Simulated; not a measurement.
Method: PBE, no spin polarisation; PAW, plane waves to 420 eV, 9×10×4 Γ-centred mesh, cold occupations (width 0.2818 eV), atoms fixed.

Computed maps in the lattice plane spanned by b (left to right, 3.38 Å, 10 points from zero) and c (bottom to top, 8.27 Å, 25 points from zero), 90° apart, at height 0.250 along a. The fields are smooth PAW ones with compensation charges, not the true ones near nuclei.

Valence density. Digits on a logarithmic scale: 0 up to 0.03 e/Å³, each further digit a factor of 1.6, 9 from 1.3 e/Å³ up:
```
7999975445
7999974224
5899853113
3566531001
1344310000
0111100000
0000001111
0000001111
0000000110
0000000000
0000000000
0111100000
2344320000
4677642002
6899864224
7988975335
8966985335
7999975445
7899875555
6666667997
6555569999
7444479999
7555579999
6677668998
6999966666
```

ELF. Ten even steps from '0' (0.00) to '9' (0.88):
```
7944972002
7966972002
6999961001
3688630000
0244200000
0000000000
0000000000
0000000000
0000000000
0000000000
0000000000
0133100000
3688630000
7999972002
9999995005
9966996116
9833897117
9977996116
7999972112
1688612662
1133116666
4011047007
2133127337
1588514884
4988941331
```

Question: The cell is TiClO. Which atoms lie within 0.2 Å of this plane, and where (fractions of b and c)?

Answer: Ti at (0.75, 0.11), O at (0.25, 0.94), Cl at (0.25, 0.33). The whole cell:
```
Ti O Cl
1.0
     3.67178    0.00000    0.00000
     0.00000    3.38091    0.00000
     0.00000    0.00000    8.26950
Ti O Cl
2 2 2
Direct
  0.25000 0.75000 0.11080
  0.75000 0.25000 0.88920
  0.25000 0.25000 0.94500
  0.75000 0.75000 0.05500
  0.25000 0.25000 0.32800
  0.75000 0.75000 0.67200
```

Origin: a known structure type with other elements, at an estimated volume, so it need not be a known compound. Caveats: many states at the Fermi level without spin polarisation, so a magnetic state may lie lower; wide smearing.

Cost: the run behind this (6 atoms in its input) needed 60 s of wall time on one thread (processor not recorded). The program was a development build.
